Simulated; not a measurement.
input.yaml

```yaml
crystal:
  lattice:
    - [6.444205852, 0.0, 0.0]
    - [0.0, 6.444205852, 0.0]
    - [0.0, 0.0, 6.444205852]
  atoms:
    - { symbol: Bi, position: [1.0, 1.0, 1.0] }
    - { symbol: Bi, position: [0.5, 0.5, 0.5] }
    - { symbol: Bi, position: [0.25, 0.0, 0.5] }
    - { symbol: Bi, position: [0.75, 1.0, 0.5] }
    - { symbol: Bi, position: [0.5, 0.25, 1.0] }
    - { symbol: Bi, position: [0.5, 0.75, 1.0] }
    - { symbol: Bi, position: [0.0, 0.5, 0.25] }
    - { symbol: Bi, position: [0.0, 0.5, 0.75] }
hamiltonian:
  xc: rpbe
  pseudopotentials:
    kind: paw
    paw:
      Bi: "pseudopotentials/Bi.paw"
basis:
  ecutwfc: 420
  fft_grid_basis: typed
kpoints:
  mp_grid: { grid: [5, 5, 5], shift: [0, 0, 0] }
magnetization:
  spin_polarized: false
scf:
  occupations: { method: fermi_dirac, width: 0.1 }
```

Terminal output

```
Engine: dft, aarch64-unknown-linux-gnu
Pseudopotentials: kind: paw
Pseudopotential: Bi, paw, valence charge 15, recommended cutoff 420 eV (normal) 
Functional definition: RPBE
  parameter kappa = 0.804
  parameter beta = 0.06672455060314922
  exchange = rpbe_x(kappa = kappa, mu = beta*pi^2/3)
  correlation = pbe_c(beta = beta)
Crystal: 8 atoms, lattice volume = 267.614 Å³
Basis set: ecut = 420 eV, 5185 PW (Γ)
Bands: 68, of which v1, the nominal top of the filled ones, is band 60 counted from 1 (59 counted from 0)
Symmetry: 48 space group operations
Space group: Pm-3n (ITA 223), of the structure as read, at distance tolerance 6.4e-5 Å
k-points: 10 of 125
Non-local potential: Bi, projectors of the file, l = 0: 2, l = 1: 2, l = 2: 2, l = 3: 2
PAW form: soft (Blöchl's): semilocal exchange-correlation on the pseudo side does not see the compensation charge
PAW frozen core: Bi, regenerated for the run's functional, and the local potential with it (the file was generated under x = pbe(κ = 0.804, μ = 0.2195149727645171), c = pbe(β = 0.06672455060314922))
PAW one-centre angular grid: Bi, 590 points (default); XC on 64 Gauss nodes
Initial density: superposition of atomic densities (neutral atoms: chi_scale 0, normalization atom), corrected by the library's trained network
Initial wavefunctions: pseudopotential atomic-orbital guess
Functional: x = rpbe, c = pbe(β = 0.06672455060314922)
SCF iter   1: F=—  HF=-99295.002547 eV  |F-HF|=—  |Δ(HF+E_count)|=         —  Δρ=2.44e-3  dr2=1.96e-2  ethr=1.77e-3  ⟨swp⟩=6.3  Hψ=2795  notcnv=0
SCF iter   2: F=—  HF=-99294.998833 eV  |F-HF|=—  |Δ(HF+E_count)|=   3.71e-3  Δρ=1.21e-3  dr2=5.58e-3  ethr=1.63e-5  ⟨swp⟩=2.1  Hψ=1424  notcnv=0
SCF iter   3: F=—  HF=-99294.998497 eV  |F-HF|=—  |Δ(HF+E_count)|=   3.36e-4  Δρ=2.81e-4  dr2=3.01e-4  ethr=4.65e-6  ⟨swp⟩=2.7  Hψ=1241  notcnv=0
SCF iter   4: F=—  HF=-99294.998542 eV  |F-HF|=—  |Δ(HF+E_count)|=   4.52e-5  Δρ=5.90e-5  dr2=7.36e-6  ethr=2.51e-7  ⟨swp⟩=2.3  Hψ=1057  notcnv=0
SCF iter   5: F=—  HF=-99294.998475 eV  |F-HF|=—  |Δ(HF+E_count)|=   6.67e-5  Δρ=9.81e-6  dr2=2.55e-7  ethr=6.13e-9  ⟨swp⟩=2.0  Hψ=1303  notcnv=0
SCF iter   6: F=-99294.998475 eV  HF=-99294.998475 eV  |F-HF|=1.46e-10  |Δ(HF+E_count)|=   8.99e-8  Δρ=2.26e-6  dr2=1.46e-8  ethr=8.33e-11  ⟨swp⟩=3.0  Hψ=1516  notcnv=0
SCF 1 converged in 6 iterations: F = -99294.998475 eV  dr2 = 1.46e-8
SCF converged after 6 iterations
Free energy (F): -99294.998475 eV
Harris-Foulkes:  -99294.998475 eV  (|F-HF|=1.46e-10)
Internal energy: -99294.804760 eV  (E = F + TS)
E sigma→0 (E₀):  -99294.901618 eV
Entropy (-TS):   -0.193715 eV (-24.214 meV/atom)
Fermi energy:    10.794088 eV
--- Per-component energies (eV) ---
  E_band       = -777.721674
  E_kinetic    = 2407.406437
  E_local      = -11676.043391  (includes V_loc(G=0)·N_el)
  E_nonlocal   = 4479.174315
  E_hartree    = 3722.477781
  E_xc         = -1209.231296
  E_vxc        = -1148.622559  (∫ρ·V_xc dr)
  E_paw        = -85428.403556  (= ΣΔE_a)
  E_vpaw       = -2284.591099  (= ΣTr[D̂ρ^β])
  E_aug_tail   = -0.003313  (compensation charges beyond the density's cutoff)
  E_ewald      = -11590.644870
  E_core_change = 0.463134  (= ΣΔE_core)
  E_smearing   = -0.193715  (= −TS)
  E_closure    = -0.000000  (closes the sum)
  Σ components = -99294.998475   (vs F -99294.998475, Δ=0.00e0)
```

Launched by

```sh
dft run input.yaml --threads 4 --pin off --max-ram 8192MiB --backend cpu --events-out ev --progress --plain --runs-dir out
```

On 4 threads of Arm Neoverse V2 (shared host) this took about 1.9 s of wall time and 6.7 s of CPU time, with 0.69 GiB at the peak.
